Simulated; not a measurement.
# SiO2 (alpha-cristobalite): the structure under pressure, part 3 of 3

The task, for SiO2 (alpha-cristobalite): follow the structure under pressure.

DFT PBE, scalar-relativistic, plane waves, PAW. Earlier steps stand in the parts before.

## Step 4: Cell and atoms relaxed at 4 GPa

It takes the final geometry of step 3.

input.yaml

```yaml
crystal:
  lattice:
    - [4.9612346804, 0.0, 0.0]
    - [0.0, 4.9612346804, 0.0]
    - [0.0, 0.0, 6.8565142646]
  atoms:
    - { symbol: Si, position: [0.3074739846, 0.3074739846, 0.0] }
    - { symbol: Si, position: [0.1925260154, 0.8074739846, 0.25] }
    - { symbol: Si, position: [0.6925260154, 0.6925260154, 0.5] }
    - { symbol: Si, position: [0.8074739846, 0.1925260154, 0.75] }
    - { symbol: O, position: [0.2357285318, 0.1205507481, 0.1877102921] }
    - { symbol: O, position: [0.3794492519, 0.7357285318, 0.4377102921] }
    - { symbol: O, position: [0.7642714682, 0.8794492519, 0.6877102921] }
    - { symbol: O, position: [0.6205507481, 0.2642714682, 0.9377102921] }
    - { symbol: O, position: [0.7357285318, 0.3794492519, 0.5622897079] }
    - { symbol: O, position: [0.8794492519, 0.7642714682, 0.3122897079] }
    - { symbol: O, position: [0.2642714682, 0.6205507481, 0.0622897079] }
    - { symbol: O, position: [0.1205507481, 0.2357285318, 0.8122897079] }
scf:
  occupations: { method: fixed }
output:
  forces: true
  stress: true
  eigenvalues: true
hamiltonian:
  xc: pbe
basis:
  ecutwfc: 600
kpoints:
  mp_grid: { grid: [5, 5, 4] }
relax:
  f_tol: 0.002
  max_steps: 60
  cell: { stress_tol: 0.01, p_target: 4 }
```

Started as:

```console
dft run input.yaml --threads 4 --pin off --max-ram 10240MiB --backend cpu --events-out ev --progress --plain --runs-dir out
```

What it wrote:

```text
Warning: RAYON_NUM_THREADS=4 ignored (pool sized by the plan → 4); use --threads N
Engine: dft, x86_64-unknown-linux-gnu
Pseudopotentials: kind: paw
Pseudopotential: Si, paw, valence charge 4, recommended cutoff 420 eV (normal), Si.paw
Pseudopotential: O, paw, valence charge 6, recommended cutoff 420 eV (normal), O.paw
Functional definition: PBE
  parameter kappa = 0.804
  parameter beta = 0.06672455060314922
  exchange = pbe_x(kappa = kappa, mu = beta*pi^2/3)
  correlation = pbe_c(beta = beta)
Crystal: 12 atoms, lattice volume = 168.765 Å³
Basis set: ecut = 600 eV, 5587 PW (Γ), exchange–correlation on 80×80×120 points (8 copies of the dense FFT grid, shifted against one another)
Bands: 44, of which v1, the nominal top of the filled ones, is band 32 counted from 1 (31 counted from 0)
Symmetry: 8 space group operations
Space group: P41212 (ITA 92), of the structure as read, at distance tolerance 5.5e-5 Å
k-points: 18 of 100 (time reversal used)
Non-local potential: Si, projectors of the file, l = 0: 2, l = 1: 2, l = 2: 2
Non-local potential: O, projectors of the file, l = 0: 2, l = 1: 2, l = 2: 1
PAW form: soft (Blöchl's): semilocal exchange-correlation on the pseudo side does not see the compensation charge
PAW one-centre angular grid: Si, 110 points (default); XC on 64 Gauss nodes
PAW one-centre angular grid: O, 110 points (default); XC on 64 Gauss nodes
Initial density: superposition of atomic densities (neutral atoms: chi_scale 0, normalization atom), corrected by the library's trained network
Initial wavefunctions: pseudopotential atomic-orbital guess
Functional: x = pbe(κ = 0.804, μ = 0.2195149727645171), c = pbe(β = 0.06672455060314922)
SCF iter   1: F=—  HF=-7096.360238 eV  |F-HF|=—  |Δ(HF+E_count)|=         —  Δρ=1.29e-3  dr2=6.11e-4  ethr=1.77e-3  ⟨swp⟩=4.7  Hψ=3379  notcnv=0  defer=168
preconditioner: auto → Resta (q_TF=auto, 2.321 Å⁻¹)  ε∞=2.9  [insulator: Δε(μ)=5.632 eV  Ē_g=16.611 eV  n_scr=36 (ndim 8)  ℏωp=22.9 eV  f_vac=0.201  ε∞_Penn≈2.9]
SCF iter   2: F=—  HF=-7096.362338 eV  |F-HF|=—  |Δ(HF+E_count)|=   2.10e-3  Δρ=6.69e-4  dr2=1.72e-4  ethr=9.55e-7  ⟨swp⟩=2.7  Hψ=1615  notcnv=0  defer=179
SCF iter   3: F=—  HF=-7096.362981 eV  |F-HF|=—  |Δ(HF+E_count)|=   6.42e-4  Δρ=1.32e-4  dr2=1.98e-5  ethr=2.69e-7  ⟨swp⟩=2.0  Hψ=1309  notcnv=0  defer=179
SCF iter   4: F=—  HF=-7096.362870 eV  |F-HF|=—  |Δ(HF+E_count)|=   1.11e-4  Δρ=4.45e-5  dr2=1.85e-6  ethr=3.09e-8  ⟨swp⟩=2.0  Hψ=1128  notcnv=0  defer=167
SCF iter   5: F=—  HF=-7096.362871 eV  |F-HF|=—  |Δ(HF+E_count)|=   1.36e-6  Δρ=1.89e-5  dr2=4.54e-7  ethr=2.90e-9  ⟨swp⟩=2.4  Hψ=1246  notcnv=0  defer=168
SCF iter   6: F=-7096.362872 eV  HF=-7096.362872 eV  |F-HF|=1.30e-8  |Δ(HF+E_count)|=   6.23e-7  Δρ=2.86e-6  dr2=1.04e-8  ethr=1.56e-10  ⟨swp⟩=13.4  Hψ=5168  notcnv=0
SCF 1 converged in 6 iterations: F = -7096.362872 eV  dr2 = 1.04e-8
relax step   1: F+E_penalty+E_count = -7096.36287200 eV  Δ(F+E_penalty+E_count) = +0.000e0 eV  max|allowed force component| = 8.778e-4 eV/Å  Δτ_max = 0.0000 Å  P = +1.497 GPa  Ω = 168.765 Å³  (6 SCF iters, dr2 threshold 1.00e-7 eV, accepted)
Crystal: 12 atoms, lattice volume = 165.560 Å³
Basis set: ecut = 600 eV, 5463 PW (Γ), exchange–correlation on 80×80×120 points (8 copies of the dense FFT grid, shifted against one another)
Initial density: handed on by an earlier stage of this run
Initial wavefunctions: those handed on with the density
iter 1 solved again at ethr=3.53e-5 eV; its pass at ethr=3.10e-3 eV (dr2=2.26e-2 eV) is discarded
SCF iter   1: F=—  HF=-7096.330795 eV  |F-HF|=—  |Δ(HF+E_count)|=         —  Δρ=4.47e-3  dr2=2.25e-2  ethr=3.53e-5  ⟨swp⟩=2.3  Hψ=3227  notcnv=0  defer=178
preconditioner: auto → Resta (q_TF=auto, 2.329 Å⁻¹)  ε∞=2.9  [insulator: Δε(μ)=5.717 eV  Ē_g=16.715 eV  n_scr=36 (ndim 8)  ℏωp=23.1 eV  f_vac=0.185  ε∞_Penn≈2.9]
SCF iter   2: F=—  HF=-7096.326331 eV  |F-HF|=—  |Δ(HF+E_count)|=   4.46e-3  Δρ=2.29e-3  dr2=4.08e-3  ethr=3.51e-5  ⟨swp⟩=2.0  Hψ=1158  notcnv=0  defer=179
SCF iter   3: F=—  HF=-7096.326077 eV  |F-HF|=—  |Δ(HF+E_count)|=   2.54e-4  Δρ=7.40e-4  dr2=6.40e-4  ethr=6.38e-6  ⟨swp⟩=3.0  Hψ=1284  notcnv=0  defer=179
SCF iter   4: F=—  HF=-7096.326055 eV  |F-HF|=—  |Δ(HF+E_count)|=   2.22e-5  Δρ=1.23e-4  dr2=1.71e-5  ethr=1.00e-6  ⟨swp⟩=2.1  Hψ=1170  notcnv=0  defer=177
SCF iter   5: F=-7096.326077 eV  HF=-7096.326076 eV  |F-HF|=1.18e-6  |Δ(HF+E_count)|=   2.10e-5  Δρ=1.89e-5  dr2=6.29e-7  ethr=1.87e-9  ⟨swp⟩=12.6  Hψ=5582  notcnv=0
SCF 2 converged in 5 iterations: F = -7096.326077 eV  dr2 = 6.29e-7
relax step   2: F+E_penalty+E_count = -7096.32607719 eV  Δ(F+E_penalty+E_count) = +3.679e-2 eV  max|allowed force component| = 9.233e-2 eV/Å  Δτ_max = 0.0241 Å  P = +2.815 GPa  Ω = 165.560 Å³  energy of the carried Pulay correction = +5.101e-4 eV  (5 SCF iters, dr2 threshold 1.20e-6 eV, accepted)
Crystal: 12 atoms, lattice volume = 156.091 Å³
Basis set: ecut = 600 eV, 5239 PW (Γ), exchange–correlation on 80×80×120 points (8 copies of the dense FFT grid, shifted against one another)
iter 1 solved again at ethr=3.83e-4 eV; its pass at ethr=3.10e-3 eV (dr2=2.45e-1 eV) is discarded
SCF iter   1: F=—  HF=-7096.216978 eV  |F-HF|=—  |Δ(HF+E_count)|=         —  Δρ=1.56e-2  dr2=2.47e-1  ethr=3.83e-4  ⟨swp⟩=1.0  Hψ=3689  notcnv=0  defer=152
preconditioner: auto → Resta (q_TF=auto, 2.352 Å⁻¹)  ε∞=3.0  [insulator: Δε(μ)=5.847 eV  Ē_g=16.910 eV  n_scr=36 (ndim 8)  ℏωp=23.8 eV  f_vac=0.131  ε∞_Penn≈3.0]
SCF iter   2: F=—  HF=-7096.168016 eV  |F-HF|=—  |Δ(HF+E_count)|=   4.90e-2  Δρ=8.13e-3  dr2=4.92e-2  ethr=3.83e-4  ⟨swp⟩=2.1  Hψ=1153  notcnv=0  defer=178
SCF iter   3: F=—  HF=-7096.164406 eV  |F-HF|=—  |Δ(HF+E_count)|=   3.61e-3  Δρ=2.36e-3  dr2=6.34e-3  ethr=7.69e-5  ⟨swp⟩=3.1  Hψ=1289  notcnv=0  defer=178
SCF iter   4: F=—  HF=-7096.164258 eV  |F-HF|=—  |Δ(HF+E_count)|=   1.48e-4  Δρ=4.75e-4  dr2=2.10e-4  ethr=9.90e-6  ⟨swp⟩=2.0  Hψ=1148  notcnv=0  defer=179
SCF iter   5: F=—  HF=-7096.164162 eV  |F-HF|=—  |Δ(HF+E_count)|=   9.57e-5  Δρ=7.11e-5  dr2=7.47e-6  ethr=3.28e-7  ⟨swp⟩=2.1  Hψ=1240  notcnv=0  defer=179
SCF iter   6: F=-7096.164178 eV  HF=-7096.164178 eV  |F-HF|=2.27e-7  |Δ(HF+E_count)|=   1.58e-5  Δρ=9.85e-6  dr2=1.16e-7  ethr=1.87e-9  ⟨swp⟩=15.5  Hψ=5382  notcnv=0
SCF 3 converged in 6 iterations: F = -7096.164178 eV  dr2 = 1.16e-7
relax step   3: F+E_penalty+E_count = -7096.16417839 eV  Δ(F+E_penalty+E_count) = +1.619e-1 eV  max|allowed force component| = 1.758e-1 eV/Å  Δτ_max = 0.0923 Å  P = +4.984 GPa  Ω = 156.091 Å³  energy of the carried Pulay correction = +2.118e-3 eV  (6 SCF iters, dr2 threshold 1.20e-6 eV, accepted)
[... 11 lines left out ...]
relax step   4: F+E_penalty+E_count = -7096.10935669 eV  Δ(F+E_penalty+E_count) = +5.482e-2 eV  max|allowed force component| = 7.805e-2 eV/Å  Δτ_max = 0.0412 Å  P = +4.466 GPa  Ω = 153.070 Å³  energy of the carried Pulay correction = +2.666e-3 eV  (6 SCF iters, dr2 threshold 1.20e-6 eV, accepted)
[... 9 lines left out ...]
relax step   5: F+E_penalty+E_count = -7096.10379934 eV  Δ(F+E_penalty+E_count) = +5.557e-3 eV  max|allowed force component| = 5.685e-3 eV/Å  Δτ_max = 0.0080 Å  P = +3.990 GPa  Ω = 152.781 Å³  energy of the carried Pulay correction = +2.719e-3 eV  (5 SCF iters, dr2 threshold 1.20e-6 eV, accepted)
[... 10 lines left out ...]
relax step   6: F+E_penalty+E_count = -7096.10230690 eV  Δ(F+E_penalty+E_count) = +1.492e-3 eV  max|allowed force component| = 8.649e-4 eV/Å  Δτ_max = 0.0010 Å  P = +4.004 GPa  Ω = 152.720 Å³  energy of the carried Pulay correction = +2.730e-3 eV  (6 SCF iters, dr2 threshold 2.02e-9 eV, accepted)
Basis set: ecut = 600 eV, 5103 PW (Γ), exchange–correlation on 80×80×108 points (8 copies of the dense FFT grid, shifted against one another)
Initial wavefunctions: pseudopotential atomic-orbital guess (no wavefunctions were taken with the density)
iter 1 solved again at ethr=2.72e-8 eV; its pass at ethr=3.10e-3 eV (dr2=1.74e-5 eV) is discarded
SCF iter   1: F=—  HF=-7096.100172 eV  |F-HF|=—  |Δ(HF+E_count)|=         —  Δρ=1.16e-4  dr2=1.54e-6  ethr=2.72e-8  ⟨swp⟩=3.7  Hψ=5501  notcnv=0  defer=180
preconditioner: auto → Resta (q_TF=auto, 2.360 Å⁻¹)  ε∞=3.0  [insulator: Δε(μ)=5.769 eV  Ē_g=16.818 eV  n_scr=36 (ndim 8)  ℏωp=24.0 eV  f_vac=0.125  ε∞_Penn≈3.0]
SCF iter   2: F=—  HF=-7096.100277 eV  |F-HF|=—  |Δ(HF+E_count)|=   1.05e-4  Δρ=5.97e-5  dr2=4.27e-7  ethr=2.41e-9  ⟨swp⟩=3.0  Hψ=1398  notcnv=0  defer=176
SCF iter   3: F=—  HF=-7096.100279 eV  |F-HF|=—  |Δ(HF+E_count)|=   2.36e-6  Δρ=4.30e-6  dr2=1.49e-8  ethr=6.67e-10  ⟨swp⟩=2.0  Hψ=1268  notcnv=0  defer=177
SCF iter   4: F=—  HF=-7096.100279 eV  |F-HF|=—  |Δ(HF+E_count)|=   1.16e-9  Δρ=8.82e-7  dr2=2.44e-10  ethr=2.33e-11  ⟨swp⟩=2.1  Hψ=1181  notcnv=0  defer=177
SCF iter   5: F=—  HF=-7096.100279 eV  |F-HF|=—  |Δ(HF+E_count)|=  3.86e-10  Δρ=1.96e-7  dr2=1.96e-11  ethr=1.00e-12  ⟨swp⟩=2.0  Hψ=1268  notcnv=0  defer=177
SCF iter   6: F=-7096.100279 eV  HF=-7096.100279 eV  |F-HF|=0.00e0  |Δ(HF+E_count)|=  3.27e-11  Δρ=2.61e-8  dr2=6.98e-13  ethr=1.00e-12  ⟨swp⟩=15.0  Hψ=5121  notcnv=0
SCF 7 converged in 6 iterations: F = -7096.100279 eV  dr2 = 6.98e-13
relax step   7: F+E_penalty+E_count = -7096.10027899 eV  Δ(F+E_penalty+E_count) = +2.028e-3 eV  max|allowed force component| = 1.129e-3 eV/Å  Δτ_max = 0.0000 Å  P = +3.993 GPa  Ω = 152.720 Å³  stress off target by 9.50e-3 GPa  SCF on the basis re-selected at this cell (its energy is not comparable with the rows above)  (6 SCF iters)
basis re-selected at this cell: Δ(F+E_penalty+E_count) = +2.028e-3 eV, ΔP = -0.011 GPa vs the last step (what re-selecting the basis moved, of the pressure what is left beyond the Pulay correction that the steps carried, after the strain that the cell walked since its last selection, with what the two solves' SCF thresholds leave and, on support functions, any second-order correction that the steps lacked; it is no measure of the basis error at this ecutwfc). The dense FFT grid was sized anew with the basis: this SCF ran on 40×40×54 points, the steps before it on 40×40×60, so part of this shift can come from that change (see relax.cell in the input reference). This SCF's stress stands 9.50e-3 GPa from its target on what of the cell is left free (relax.cell.stress_tol is 1.00e-2 GPa) and its largest allowed force component is 1.13e-3 eV/Å (relax.f_tol is 2.00e-3 eV/Å): within both
SCF converged after 6 iterations
Free energy (F): -7096.100279 eV
Harris-Foulkes:  -7096.100279 eV  (|F-HF|=0.00e0)
Internal energy: -7096.100279 eV  (E = F + TS)
E sigma→0 (E₀):  -7096.100279 eV
Fermi energy:    2.477312 eV
--- Per-component energies (eV) ---
  E_band       = -279.792028
  E_kinetic    = 1608.421709
  E_local      = -3962.844236  (includes V_loc(G=0)·N_el)
  E_nonlocal   = 481.582548
  E_hartree    = 1423.850134
  E_xc         = -817.503829
  E_vxc        = -948.951420  (∫ρ·V_xc dr)
  E_paw        = -3324.409153  (= ΣΔE_a)
  E_vpaw       = -305.706007  (= ΣTr[D̂ρ^β])
  E_aug_tail   = 0.005114  (compensation charges beyond the density's cutoff)
  E_ewald      = -2505.202565
  E_smearing   = -0.000000  (= −TS)
  E_closure    = -0.000000  (closes the sum)
  Σ components = -7096.100279   (vs F -7096.100279, Δ=0.00e0)
--- Forces (eV/Å), atoms counted from 1 ---
  atom   1  Si     0.00062716     0.00062716     0.00000000
  atom   2  Si    -0.00062716     0.00062716    -0.00000000
  atom   3  Si    -0.00062716    -0.00062716     0.00000000
  atom   4  Si     0.00062716    -0.00062716    -0.00000000
  atom   5  O     -0.00007210    -0.00022288     0.00112871
  atom   6  O      0.00022288    -0.00007210     0.00112871
  atom   7  O      0.00007210     0.00022288     0.00112871
  atom   8  O     -0.00022288     0.00007210     0.00112871
  atom   9  O     -0.00007210     0.00022288    -0.00112871
  atom  10  O      0.00022288     0.00007210    -0.00112871
  atom  11  O      0.00007210    -0.00022288    -0.00112871
  atom  12  O     -0.00022288    -0.00007210    -0.00112871
  max |Σ_I F_I| component: 2.06e-18 eV/Å
--- Stress (GPa, compression-positive) ---
        3.990500       0.000000      -0.000000
        0.000000       3.990500       0.000000
        0.000000       0.000000       3.997325
  P = ⅓ Tr σ = 3.9928 GPa (39.928 kbar)
--- Band table (eV; the first three rows and the last of 18) ---
  k-point 0: bands = ["-16.9985", "-16.0245", "-16.0245", "-14.8763", "-14.8023", "-14.8023", "-14.7880", "-14.7780", "-6.5800", "-4.5718", "-4.5718", "-3.2642", "-3.0305", "-3.0305", "-2.5089", "-2.3057", "-0.6919", "-0.6057", "-0.6057", "0.0935", "0.4163", "0.7109", "0.8530", "0.9656", "0.9656", "0.9920", "1.2314", "1.2314", "1.6616", "1.9342", "1.9342", "2.4773", "8.2462", "11.3310", "11.3310", "11.9575", "12.1166", "12.1166", "13.1057", "13.2446", "14.0983", "14.0983", "14.6393", "14.6886"]
  k-point 1: bands = ["-16.9274", "-16.4091", "-15.6171", "-14.9758", "-14.8061", "-14.7925", "-14.7923", "-14.7790", "-6.4100", "-5.2867", "-3.9431", "-3.3251", "-3.0489", "-2.8675", "-2.6471", "-2.3921", "-0.5895", "-0.5446", "-0.4811", "0.0879", "0.4602", "0.7256", "0.7578", "0.8126", "0.9403", "1.0123", "1.0378", "1.5842", "1.6655", "1.6816", "1.9713", "2.3702", "8.6577", "10.8365", "11.4030", "11.9043", "12.0006", "12.7739", "12.8135", "13.6745", "13.9140", "13.9548", "14.1078", "14.6120"]
  k-point 2: bands = ["-16.7228", "-16.7228", "-15.2448", "-15.2448", "-14.8011", "-14.8011", "-14.7835", "-14.7835", "-5.9435", "-5.9435", "-3.5269", "-3.5269", "-2.8964", "-2.8964", "-2.6199", "-2.6199", "-0.4884", "-0.4884", "-0.1388", "-0.1388", "0.5402", "0.5402", "0.8103", "0.8103", "0.8652", "0.8652", "1.2830", "1.2830", "1.7373", "1.7373", "2.1017", "2.1017", "9.6709", "9.6709", "11.6372", "11.6372", "12.6181", "12.6181", "13.4184", "13.4184", "13.6985", "13.6985", "14.2346", "14.2346"]
  k-point 17: bands = ["-16.1958", "-16.1958", "-15.7390", "-15.7390", "-14.9074", "-14.9074", "-14.8987", "-14.8987", "-5.0887", "-5.0887", "-4.2714", "-4.2714", "-2.3720", "-2.3720", "-2.3367", "-2.3367", "-0.7414", "-0.7414", "-0.2882", "-0.2882", "-0.0070", "-0.0070", "0.5044", "0.5044", "1.1164", "1.1164", "1.1868", "1.1868", "1.8277", "1.8277", "2.1245", "2.1245", "11.2133", "11.2133", "11.8350", "11.8350", "12.2283", "12.2283", "12.5877", "12.5877", "12.9799", "12.9799", "13.2830", "13.2830"]
--- Relaxed structure (6 steps of the walk, 6 accepted, 1 SCFs on fresh bases) ---
  F+E_penalty+E_count = -7096.10027899 eV   max|allowed force component| = 1.129e-3 eV/Å   (the final SCF, on the basis selected at the relaxed cell)
  cell:  # Å, volume = 152.7202 Å³
    - [4.822520026213461, 0.0, 0.0]
    - [0.0, 4.822520026213461, 2.161287927750481e-34]
    - [0.0, 2.986938224283753e-34, 6.56671966322416]
  atoms:
    - { symbol: Si, position: [0.32151240853706337, 0.32151240853706337, -3.1625462462266315e-19] }
    - { symbol: Si, position: [0.1784875914629367, 0.8215124085370635, 0.24999999999999997] }
    - { symbol: Si, position: [0.6784875914629368, 0.6784875914629368, 0.49999999999999994] }
    - { symbol: Si, position: [0.8215124085370635, 0.1784875914629367, 0.7499999999999998] }
    - { symbol: O, position: [0.22945780762390816, 0.1475980910667788, 0.2011026933073537] }
    - { symbol: O, position: [0.3524019089332212, 0.7294578076239082, 0.4511026933073537] }
    - { symbol: O, position: [0.7705421923760919, 0.8524019089332211, 0.7011026933073535] }
    - { symbol: O, position: [0.6475980910667788, 0.2705421923760919, 0.9511026933073535] }
    - { symbol: O, position: [0.7294578076239082, 0.3524019089332212, 0.5488973066926461] }
    - { symbol: O, position: [0.8524019089332211, 0.7705421923760919, 0.2988973066926462] }
    - { symbol: O, position: [0.2705421923760919, 0.6475980910667788, 0.04889730669264626] }
    - { symbol: O, position: [0.1475980910667788, 0.22945780762390816, 0.7988973066926462] }
```

Run time: 50 s. Hardware: 4 threads of Intel Xeon at 2.70GHz, shared host; peak memory 0.73 GiB.

Relaxation path:

| step | energy from step 1 (eV/cell) | largest force component (eV/Å) | pressure (GPa) | volume (Å³) |
| --- | --- | --- | --- | --- |
| 1 | 0.0000 | 0.0009 | 1.50 | 168.77 |
| 2 | 0.0368 | 0.0923 | 2.82 | 165.56 |
| 3 | 0.1987 | 0.1758 | 4.98 | 156.09 |
| 4 | 0.2535 | 0.0781 | 4.47 | 153.07 |
| 5 | 0.2591 | 0.0057 | 3.99 | 152.78 |
| 6 | 0.2606 | 0.0009 | 4.00 | 152.72 |
| 7 | 0.2626 | 0.0011 | 3.99 | 152.72 |

Step 1 is the start. Step 7 repeats the geometry before it on a plane-wave basis chosen anew for that cell, so its energy need not be comparable with the rows above.

«Before» is this run's own start.

|  | before | after | change |
| --- | --- | --- | --- |
| a (Å) | 4.961 | 4.823 | -2.8 % |
| b (Å) | 4.961 | 4.823 | -2.8 % |
| c (Å) | 6.857 | 6.567 | -4.2 % |
| volume (Å³/atom) | 14.06 | 12.73 | -9.5 % |
| shortest distance (Å) | 1.625 | 1.624 | -0.1 % |
| space group (0.01 Å) | P4_12_12 | P4_12_12 | same |

The run keeps the 8 symmetry operations of the start, so it could not have lowered the symmetry.

## Step 5: Results

What follows sums up all 3 parts.

| step | volume (Å³/atom) | pressure (GPa) | energy above the lowest (meV/atom) | gap on the mesh (eV) | time |
| --- | --- | --- | --- | --- | --- |
| 2 | 15.30 | 0.0 | 0.0 | 5.51 | 66 s |
| 3 | 14.06 | 1.5 | 5.4 | 5.64 | 56 s |
| 4 | 12.73 | 4.0 | 27.3 | 5.77 | 50 s |

| quantity | value |
| --- | --- |
| relaxed cell, step 2 | a = 5.085 Å, b = 5.085 Å, c = 7.102 Å, α = 90.00°, β = 90.00°, γ = 90.00° |

**Reading.** From 0 to 4 GPa the volume falls by 16.8 %, and the gap on the mesh goes from 5.51 eV to 5.77 eV. The space group stays P4_12_12, which the runs' symmetry holds. Against the measured lattice constant a of SiO2, 4.97 Å (a printed reference work, monograph), the calculated 5.085 Å is off by +2.3 %. That is the cell relaxed with PBE, without thermal expansion or zero-point motion.

The gaps are Kohn-Sham values of a semilocal functional, not quasiparticle or optical gaps. Such gaps usually fall short of the measured ones.
